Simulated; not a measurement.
Molecular dynamics on a 2×2×1 supercell (16 atoms) of AlBAs2 (ordering on zincblende), relaxed with r2SCAN. Forces come from PBEsol: a Langevin thermostat at fixed volume, 800 K, steps of 1 fs. Computed, non-magnetic; the trajectory is short and the cell small, so nothing here is a converged average. The structure comes from a prototype and may be hypothetical.

```yaml
crystal:
  lattice:
    - [7.3217670868, 0.0, 0.0]
    - [0.0, 7.3217670868, 0.0]
    - [0.0, 0.0, 5.4129837993]
  atoms:
    - { symbol: B, position: [0.0, 0.0, 0.0] }
    - { symbol: As, position: [0.0, 0.25, 0.2128693898] }
    - { symbol: Al, position: [0.25, 0.25, 0.5] }
    - { symbol: As, position: [0.25, 0.0, 0.7871306102] }
    - { symbol: B, position: [0.0, 0.5, 0.0] }
    - { symbol: As, position: [0.0, 0.75, 0.2128693898] }
    - { symbol: Al, position: [0.25, 0.75, 0.5] }
    - { symbol: As, position: [0.25, 0.5, 0.7871306102] }
    - { symbol: B, position: [0.5, 0.0, 0.0] }
    - { symbol: As, position: [0.5, 0.25, 0.2128693898] }
    - { symbol: Al, position: [0.75, 0.25, 0.5] }
    - { symbol: As, position: [0.75, 0.0, 0.7871306102] }
    - { symbol: B, position: [0.5, 0.5, 0.0] }
    - { symbol: As, position: [0.5, 0.75, 0.2128693898] }
    - { symbol: Al, position: [0.75, 0.75, 0.5] }
    - { symbol: As, position: [0.75, 0.5, 0.7871306102] }
kpoints:
  mp_grid: { grid: [2, 2, 2] }
hamiltonian:
  xc: pbesol
scf:
  occupations: { method: fermi_dirac, width: 0.069 }
md:
  ensemble: nvt_langevin
  temperature: 800
  timestep: 1.0
  n_steps: 40
  initial_velocities: maxwell_boltzmann
  seed: 3673
```

Run as `dft run input.yaml --threads 4 --pin off --max-ram 3686MiB --backend cpu --events-out ev --progress --plain --runs-dir out`. It took 2.6 min on 4 threads of Arm Neoverse N1, on a shared host; peak host memory 1.1 GiB.

Problem. How do temperature and energy develop?

Solution. The temperature starts at 750 K, is lowest at step 22 (385 K, 22 fs) and ends at 509 K. The thermostat hasn't had time to restore it. The atoms start on their lattice sites with kinetic energy alone, so much of it first passes into potential energy. By the last step the atoms have moved 0.15 Å in the root mean square, the drift of the whole cell taken out, 0.25 Å at most.
```
step  t (fs)  T (K)  free energy F from step 0 (meV/atom)  kinetic energy (meV/atom)  largest force (eV/Å)
   0       0    750                                   0.0                       96.9                  0.24
   1       1    774                                   0.5                      100.0                  0.42
   2       2    774                                   1.9                      100.1                  0.60
   3       3    772                                   4.2                       99.9                  0.77
   4       4    703                                   7.4                       90.9                  0.95
   5       5    715                                  11.3                       92.4                  1.11
   6       6    716                                  15.9                       92.5                  1.27
   7       7    681                                  20.9                       88.0                  1.46
   8       8    667                                  26.2                       86.2                  1.62
   9       9    624                                  31.8                       80.7                  1.75
  10      10    584                                  37.4                       75.5                  1.87
  11      11    582                                  43.1                       75.2                  1.99
  12      12    573                                  48.6                       74.0                  2.12
  13      13    530                                  53.7                       68.5                  2.24
  14      14    501                                  58.3                       64.8                  2.35
  15      15    496                                  61.9                       64.1                  2.43
  16      16    498                                  64.8                       64.3                  2.48
  17      17    521                                  67.1                       67.3                  2.51
  18      18    463                                  68.6                       59.9                  2.52
  19      19    449                                  69.2                       58.1                  2.52
  20      20    408                                  69.3                       52.8                  2.50
  21      21    430                                  68.9                       55.6                  2.47
  22      22    385                                  67.9                       49.8                  2.45
  23      23    401                                  66.6                       51.8                  2.42
  24      24    451                                  65.0                       58.3                  2.38
  25      25    476                                  63.0                       61.5                  2.33
  26      26    525                                  60.8                       67.9                  2.26
  27      27    573                                  58.8                       74.1                  2.16
  28      28    610                                  57.0                       78.9                  2.06
  29      29    626                                  55.4                       80.9                  1.97
  30      30    609                                  54.2                       78.7                  1.87
  31      31    623                                  53.4                       80.5                  1.79
  32      32    608                                  53.1                       78.5                  1.78
  33      33    616                                  53.2                       79.6                  1.78
  34      34    655                                  53.7                       84.6                  1.86
  35      35    715                                  54.5                       92.4                  1.93
  36      36    698                                  55.9                       90.2                  1.98
  37      37    675                                  57.6                       87.2                  2.00
  38      38    611                                  59.6                       78.9                  2.04
  39      39    549                                  61.6                       71.0                  2.11
  40      40    509                                  63.6                       65.8                  2.17
```

Positions (Å) and forces (eV/Å) at step 40:
```
B    0.018  -0.080  -0.027    -0.046   0.307  -0.318
As   0.094   1.835   0.999    -0.323  -0.594   1.024
Al   1.876   1.856   2.645    -0.534  -0.285  -0.165
As   1.811  -0.002   4.122     0.295  -0.702   1.092
B   -0.107   3.676   0.053     1.294   0.225  -0.518
As  -0.073   5.460   1.198    -0.580   0.277  -0.584
Al   1.718   5.377   2.642     0.845   0.399   0.935
As   1.798   3.575   4.222     0.035   0.773   1.490
B    3.701   0.007   0.035    -0.506   0.550  -0.332
As   3.789   1.997   1.306     0.225  -1.014  -0.840
Al   5.695   1.829   2.805    -0.009   0.345  -0.022
As   5.478  -0.070   4.309     0.146   0.835   0.094
B    3.660   3.734   0.171     0.264  -0.522  -1.803
As   3.561   5.514   1.114     0.101   0.655   0.678
Al   5.364   5.475   2.751     0.068   0.482  -0.980
As   5.566   3.795   4.318    -1.277  -1.732   0.248
```
